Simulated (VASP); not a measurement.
Set up this calculation in VASP 6.6.1, as the native input.

| Quantity | Value |
| --- | --- |
| Task | single point |
| Functional | r2SCAN |
| Potentials or basis | VASP PAW PBE potentials, release 64 (Si, S) |
| Cutoff | 520 eV |
| k mesh | 10 × 10 × 10 |
| Occupations | gaussian, width 0.01 eV |
| Spin | no spin polarisation |
| Dipole correction | no |
| Further INCAR settings | ALGO = Normal; EDIFF = 1e-07; NBANDS = 15 |

The system is SiS2.

```
CELL_PARAMETERS angstrom
1.64106 0.94747 5.98588
-1.64106 0.94747 5.98588
0.00000 -1.89493 5.98588
ATOMIC_POSITIONS crystal
Si 0.00000 0.00000 0.00000
S 0.26024 0.26024 0.26024
S 0.73976 0.73976 0.73976
```

The cell was built by a generator and needn't be a form met in nature.

The cell isn't the ideal one: uniaxial_z strain +0.9%.

One way to write it, as run:

POSCAR

```
SiS2
1.0
    1.6410605768      0.9474667658      5.9858790394
   -1.6410605768      0.9474667658      5.9858790394
    0.0000000000     -1.8949335315      5.9858790394
Si S
1 2
Direct
    0.0000000000      0.0000000000      0.0000000000
    0.2602401182      0.2602401182      0.2602401182
    0.7397598818      0.7397598818      0.7397598818
```

INCAR.step1

```
SYSTEM = SiS2
  PREC = Accurate
  ENCUT = 520
  ISMEAR = 0
  SIGMA = 0.01
  LREAL = .FALSE.
  LASPH = .TRUE.
  NELM = 100
  NBANDS = 15
  GGA = PE
  ALGO = Normal
  EDIFF = 1E-4
  LWAVE = .TRUE.
  LCHARG = .FALSE.
```

INCAR.step2

```
SYSTEM = SiS2
  PREC = Accurate
  ENCUT = 520
  EDIFF = 1E-7
  ISMEAR = 0
  SIGMA = 0.01
  LREAL = .FALSE.
  LASPH = .TRUE.
  NELM = 100
  ALGO = Normal
  ISIF = 2
  LWAVE = .FALSE.
  LCHARG = .TRUE.
  METAGGA = R2SCAN
  LMIXTAU = .TRUE.
  LELF = .TRUE.
  LVHAR = .TRUE.
  NBANDS = 15
  ISTART = 1
```

KPOINTS

```
regular mesh
0
G
  10 10 10
  0 0 0
```

Potentials or basis: VASP PAW PBE potentials, release 64 (Si, S).

The run is started by

```sh
$ cat potpaw_PBE.64/Si/POTCAR potpaw_PBE.64/S/POTCAR > POTCAR
$ cp INCAR.step1 INCAR
$ mpirun -np 1 vasp_std > vasp.out
$ cp INCAR.step2 INCAR
$ mpirun -np 1 vasp_std > vasp.out
```

Results of the run:

| Quantity | Value |
| --- | --- |
| Pressure | 0.4 GPa |
| Largest force | 0.073 eV/Å |
| Band gap on the k mesh | 1.59 eV, indirect (least direct gap 2.15 eV) |

Caveat: the PAW data sets were made with another functional, which shifts forces and pressure a little.

Run time: 9.3 min on 1 thread of Intel(R) Xeon(R) 6975P-C (Granite Rapids) (shared host), peak memory 0.39 GiB.
